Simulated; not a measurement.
Level of theory: DFT PBE, scalar-relativistic, plane waves, PAW. Settings: cutoff 420 eV, Γ-centred meshes spaced at most about 0.3 Å⁻¹, and about 0.25 Å⁻¹ or finer for metals (2π included), Gaussian smearing. No spin polarisation.

Each guess is relaxed in cell and atoms at zero pressure, on a coarse mesh first where it starts far from rest and then on a converged one. The steps can't lower the symmetry of the start, but it can rise. Energies are static (0 K, no zero-point motion).

Two unrelaxed guesses for Zr2Pd2Se:

A.

```xyz
5
Lattice="3.4278 0.0000 0.0000 0.0000 3.9842 0.0000 0.0000 0.0000 7.8102" Properties=species:S:1:pos:R:3 pbc="T T T"
Zr    0.0000    1.9921    0.0000
Zr    0.0000    0.0000    0.0000
Pd    0.0000    0.0000    2.0065
Pd    0.0000    0.0000    5.8037
Se    1.7139    0.0000    3.9051
```

B.

```xyz
5
Lattice="4.9224 0.0000 0.0000 -2.4612 4.2629 0.0000 0.0000 0.0000 4.2468" Properties=species:S:1:pos:R:3 pbc="T T T"
Zr    0.0000    2.8420    2.1234
Zr    2.4612    1.4210    2.1234
Pd    0.0000    2.8420    0.0000
Pd    2.4612    1.4210    0.0000
Se    0.0000    0.0000    2.1234
```

Task: Which guess leads to the lower structure, and by how much?

Result: B ends lower, by 0.56 eV/atom. A: Pmmm at 21.3 Å³/atom → Pmmm at 30.1 Å³/atom; B: P6/mmm at 17.8 Å³/atom → P6/mmm at 21.9 Å³/atom. Counting Pd or Zr atoms around Se (for each partner element, those within 1.25 times its shortest distance or 1.15 times the sum of covalent radii, where it is the nearest in units of that sum or under 1.3), the end of A has Se 4 and the end of B has Se 6. End of A. Conventional cell: a = 2.863 Å, b = 5.648 Å, c = 9.298 Å. Zr on its first site is surrounded by 4 Zr at 2.82–2.86 Å; around Pd lie 1 Zr at 2.50 Å, 2 Se at 2.58 Å and 2 Pd at 2.86 Å; around Se lie 4 Pd at 2.58 Å and 2 Se at 2.86 Å; 1 more site not described. End of B. Conventional cell: a = 4.959 Å, c = 5.138 Å. Around Zr lie 2 Pd at 2.57 Å, 3 Zr at 2.86 Å and 3 Se at 2.86 Å; Pd has 2 Zr at 2.57 Å and 3 Pd at 2.86 Å; Se has 6 Zr at 2.86 Å.

Ends held by symmetry can be saddle points. Neither end is the lowest form computed: that has space group P6/mmm (No. 191) and lies 0.43 eV/atom below the better end. Even the lowest of the cells shown lies +0.07 eV/atom against the elements. Some types were kept out of the candidates beforehand, so the set may lack a known form.
